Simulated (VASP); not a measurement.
A run of VASP 6.6.1 is set up as follows.

INCAR

```
ALGO = Normal
EDIFF = 1E-7
EDIFFG = -0.04
ENCUT = 600
GGA = PE
IBRION = 2
ISIF = 3
ISMEAR = 0
LASPH = True
LCHARG = False
LREAL = False
LWAVE = False
NELM = 80
NSW = 90
PREC = Accurate
SIGMA = 0.1
```

KPOINTS

```
k-points
0
Gamma
  4 4 6
```

Contents of POSCAR:

```
MgSe
1.0
    3.3946433500     -3.9603196400      0.0000000000
    3.3946433500      3.9603196400      0.0000000000
    0.0000000000      0.0000000000      3.2779910200
Mg Se
2 2
Direct
    0.2799999900      0.2799999900      0.0000000000
    0.7200000100      0.7200000100      0.0000000000
    0.7799999900      0.2200000100      0.5000000000
    0.2200000100      0.7799999900      0.5000000000
```

Potentials or basis: VASP PAW PBE potentials, release 64 (Mg, Se).

Launch:

```bash
$ cat potpaw_PBE.64/Mg/POTCAR potpaw_PBE.64/Se/POTCAR > POTCAR
$ mpirun -np 1 vasp_std > vasp.out
```

Predict the band gap on the k mesh.

none (metal or under the smearing width).

What does it give for the relaxed volume?

20.45 Å³/atom.

Estimate the relaxed cell.

a = 4.878 Å, b = 4.878 Å, c = 3.437 Å, α = 90.00°, β = 90.00°, γ = 89.90°.

What does it give for the space group after relaxing (to 0.05 Å)?

Pm-3m (No. 221).

Final structure:
```
Mg Se
1.0
     3.45249   -3.44649    0.00000
     3.45249    3.44649    0.00000
     0.00000    0.00000    3.43665
Mg Se
2 2
Direct
  0.25089 0.25089 0.00000
  0.74911 0.74911 0.00000
  0.74993 0.25007 0.50000
  0.25007 0.74993 0.50000
```

Timing: the PBE cell relaxation behind this (4 atoms in its input) took 6.9 min on one MPI rank of Intel Xeon Platinum 8488C (Sapphire Rapids). The host was shared with other jobs.
